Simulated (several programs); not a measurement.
## MgCl2 (3R-MoS2 type) from semi-empirical methods to plane-wave DFT

MgCl2 in the 3R-MoS2 structure, relaxed with r2SCAN+rVV10 in the unnamed code, was computed with several methods. Space group R3m (No. 160), trigonal; a = 3.511 Å, c = 18.606 Å in the conventional setting, 22.07 Å³ an atom. Around Mg lie 6 Cl at 2.54 Å; around Cl lie 3 Mg at 2.54 Å. The cell comes from a prototype generator: it can be a known phase or a hypothetical one. Spin polarisation is off.

```cif
data_structure
_symmetry_space_group_name_H-M 'R3m:H'
_symmetry_Int_Tables_number 160
_cell_length_a 3.5110
_cell_length_b 3.5110
_cell_length_c 18.6062
_cell_angle_alpha 90.000
_cell_angle_beta 90.000
_cell_angle_gamma 120.000
_cell_volume 198.63
loop_
_atom_site_label
_atom_site_type_symbol
_atom_site_symmetry_multiplicity
_atom_site_Wyckoff_symbol
_atom_site_fract_x
_atom_site_fract_y
_atom_site_fract_z
_atom_site_occupancy
Mg1 Mg 3 a 0.66667 0.33333 0.33333 1
Cl1 Cl 3 a 0.33333 0.66667 0.25101 1
Cl2 Cl 3 a 0.66667 0.33333 0.08232 1
```

Gaps and times are for a single point on this cell; volume and bulk modulus come from each method's own relaxation or energy curve at fixed shape, which is too stiff where a cell has free coordinates or axes. Times are rough, from shared hosts (Arm Neoverse V1), and each method has its own mesh and cell size. A double dagger marks a value from a curve with shape and coordinates held. A star marks a curve whose lowest point is an end point. PM6 (MOPAC), PM7 (MOPAC), GFN1-xTB (tblite), GFN2-xTB (tblite) treat a cluster of cells at its zone centre, which samples few k points: where these miss a band edge, the gap comes out too large for that reason alone. Gaps from k meshes are read at a limited set of points (mesh, symmetry points, PBE's band edges), so each method's own least gap may be somewhat smaller. xTB and the PM methods were fitted mostly to molecules, and can miss a solid's gap by electronvolts. Minimal bases can be far off for gaps. Times of the plane-wave ladder aren't listed, since it ran on unlike processors and cards. Curves at held shape can't give the bulk modulus of a layered or molecular crystal, so none is listed. GLLB-SC's gap includes the derivative discontinuity. G0W0 is at finite bands, cutoff and mesh. d marks a direct gap, i an indirect one (no mark: not told apart), a dash a value that wasn't computed or didn't pass its checks.

```
                               method              kind  gap (eV)  own volume (Å³/atom)  bulk modulus (GPa)  atoms computed  processor time
                           PBE-D3(BJ)         semilocal         –                 22.19                   –               3               –
                         r2SCAN+rVV10         semilocal         –                 22.07                   –               3               –
                               PBE-D4         semilocal         –                 22.51                   –               3               –
 light PBE (260 eV and a coarse mesh)  light plane-wave    4.58 i                     –                   –               3           1.4 s
                    GFN1-xTB (tblite)     tight binding      2.33                21.31‡                   –         cluster               –
                                  PBE         semilocal    4.58 i                     –                   –               3               –
                          PM7 (MOPAC)    semi-empirical      5.43               19.46*‡                   –         cluster               –
                    GFN2-xTB (tblite)     tight binding      3.64                     –                   –         cluster               –
                          PM6 (MOPAC)    semi-empirical      6.26                     –                   –         cluster               –
                                  LDA         semilocal    4.26 i                     –                   –               3               –
               PBE/single zeta (GPAW)       small basis    3.92 i                     –                   –               3               –
                               r2SCAN         semilocal    5.35 i                     –                   –               3               –
                       PBE/SZV (CP2K)       small basis    2.70 i                     –                   –               3               –
                      PBE/DZVP (CP2K)       small basis    4.28 i                     –                   –               3               –
                       GLLB-SC (GPAW)   model potential      8.13                     –                   –               3               –
   G0W0@LDA (140 eV screening cutoff)         many-body      6.80                     –                   –               3               –
G0W0@r2SCAN (140 eV screening cutoff)         many-body      7.35                     –                   –               3               –
 G0W0@HSE06 (140 eV screening cutoff)         many-body      7.56                     –                   –               3               –
                                 PBE0            hybrid    6.65 i                     –                   –               3               –
                                HSE06            hybrid    5.92 i                     –                   –               3               –
   G0W0@PBE (210 eV screening cutoff)         many-body      7.04                     –                   –               3               –
```

Against HSE06 (5.92 eV) and with closed or daggered gaps left aside, the nearest gap at the points sampled is that of PM6 (MOPAC) (+0.34 eV) and the farthest that of GFN1-xTB (tblite) (-3.59 eV). HSE06 is only a yardstick of convenience: for gaps this wide it usually falls short of measured ones, so a larger value can be the better one.
